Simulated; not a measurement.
input.yaml

```yaml
crystal:
  lattice:
    - [2.4698842535, 0.0, 0.0]
    - [0.0, 2.4698842535, 0.0]
    - [0.0, 0.0, 2.4698842535]
  atoms:
    - { symbol: Re, position: [0.0, 0.0, 0.0] }
hamiltonian:
  xc: lda
  pseudopotentials:
    kind: paw
    paw:
      Re: "pseudopotentials/Re.paw"
basis:
  ecutwfc: 420
  fft_grid_basis: typed
kpoints:
  mp_grid: { grid: [14, 14, 14], shift: [0, 0, 0] }
magnetization:
  spin_polarized: false
scf:
  occupations: { method: fermi_dirac, width: 0.1 }
  lower_state_search: "off"
output:
  stress: true
```

Terminal output

```
Warning: the record states the generating functional pbe (its physics header spells it `PBE`), which answers neither for hamiltonian.xc's functional nor for the lda family's — results may be inconsistent (PPs are generated against a specific XC)
Engine: dft, aarch64-unknown-linux-gnu
Pseudopotentials: kind: paw
Pseudopotential: Re, paw, valence charge 15, recommended cutoff 420 eV (normal) 
Functional definition: SPW92
  exchange = slater_x
  correlation = pw_c
Crystal: 1 atoms, lattice volume = 15.067 Å³
Basis set: ecut = 420 eV, 305 PW (Γ)
Bands: 12, of which v1, the nominal top of the filled ones, is band 8 counted from 1 (7 counted from 0)
Symmetry: 48 space group operations
Space group: Pm-3m (ITA 221), of the structure as read, at distance tolerance 2.5e-5 Å
k-points: 120 of 2744
Non-local potential: Re, projectors of the file, l = 0: 3, l = 1: 2, l = 2: 2, l = 3: 1
PAW form: soft (Blöchl's): semilocal exchange-correlation on the pseudo side does not see the compensation charge
PAW frozen core: Re, regenerated for the run's functional, and the local potential with it (the file was generated under x = pbe(κ = 0.804, μ = 0.2195149727645171), c = pbe(β = 0.06672455060314922))
PAW one-centre angular grid: Re, 590 points (default); XC on 64 Gauss nodes
Initial density: superposition of atomic densities (neutral atoms: chi_scale 0, normalization atom), corrected by the library's trained network
Initial wavefunctions: pseudopotential atomic-orbital guess
Functional: x = slater, c = lda
SCF iter   1: F=—  HF=-10606.129610 eV  |F-HF|=—  |Δ(HF+E_count)|=         —  Δρ=4.41e-3  dr2=1.51e-3  ethr=1.77e-3  ⟨swp⟩=5.0  Hψ=8189  notcnv=0
SCF iter   2: F=—  HF=-10606.129308 eV  |F-HF|=—  |Δ(HF+E_count)|=   3.02e-4  Δρ=2.52e-3  dr2=4.73e-4  ethr=1.00e-5  ⟨swp⟩=1.3  Hψ=2483  notcnv=0
SCF iter   3: F=—  HF=-10606.129273 eV  |F-HF|=—  |Δ(HF+E_count)|=   3.46e-5  Δρ=2.37e-4  dr2=4.72e-6  ethr=3.15e-6  ⟨swp⟩=2.8  Hψ=2343  notcnv=0
SCF iter   4: F=—  HF=-10606.129273 eV  |F-HF|=—  |Δ(HF+E_count)|=   4.31e-7  Δρ=5.13e-5  dr2=1.95e-7  ethr=3.14e-8  ⟨swp⟩=2.2  Hψ=2109  notcnv=0
iter 5 did not close the SCF: its close was put off for the readings that it lacked (scf_convergence_deferred on its scf_iter line)
SCF iter   5: F=-10606.129273 eV  HF=-10606.129273 eV  |F-HF|=1.85e-9  |Δ(HF+E_count)|=   8.21e-8  Δρ=8.68e-6  dr2=4.18e-9  ethr=1.30e-9  ⟨swp⟩=1.9  Hψ=1755  notcnv=0
SCF iter   6: F=-10606.129273 eV  HF=-10606.129273 eV  |F-HF|=1.86e-10  |Δ(HF+E_count)|=   1.03e-9  Δρ=1.80e-6  dr2=2.36e-10  ethr=2.79e-11  ⟨swp⟩=1.3  Hψ=4294  notcnv=0
SCF 1 converged in 6 iterations: F = -10606.129273 eV  dr2 = 2.36e-10
SCF converged after 6 iterations
Free energy (F): -10606.129273 eV
Harris-Foulkes:  -10606.129273 eV  (|F-HF|=1.86e-10)
Internal energy: -10606.096400 eV  (E = F + TS)
E sigma→0 (E₀):  -10606.112836 eV
Entropy (-TS):   -0.032873 eV (-32.873 meV/atom)
Fermi energy:    23.532143 eV
--- Per-component energies (eV) ---
  E_band       = -86.607662
  E_kinetic    = 547.270265
  E_local      = -854.649478  (includes V_loc(G=0)·N_el)
  E_nonlocal   = 56.862921
  E_hartree    = 310.013908
  E_xc         = -401.909375
  E_vxc        = -305.998685  (∫ρ·V_xc dr)
  E_paw        = -8403.062691  (= ΣΔE_a)
  E_vpaw       = -150.120899  (= ΣTr[D̂ρ^β])
  E_aug_tail   = -0.000074  (compensation charges beyond the density's cutoff)
  E_ewald      = -1860.940952
  E_core_change = 0.319076  (= ΣΔE_core)
  E_smearing   = -0.032873  (= −TS)
  E_closure    = 0.000000  (closes the sum)
  Σ components = -10606.129273   (vs F -10606.129273, Δ=0.00e0)
--- Stress (GPa, compression-positive) ---
       28.638818       0.000000       0.000000
        0.000000      28.638818       0.000000
        0.000000       0.000000      28.638818
  P = ⅓ Tr σ = 28.6388 GPa (286.388 kbar)
```

Time and hardware: the run behind this needed 0.9 s on 2 threads of Arm Neoverse V1. The host was shared, so the time is rough. The program was a development build.
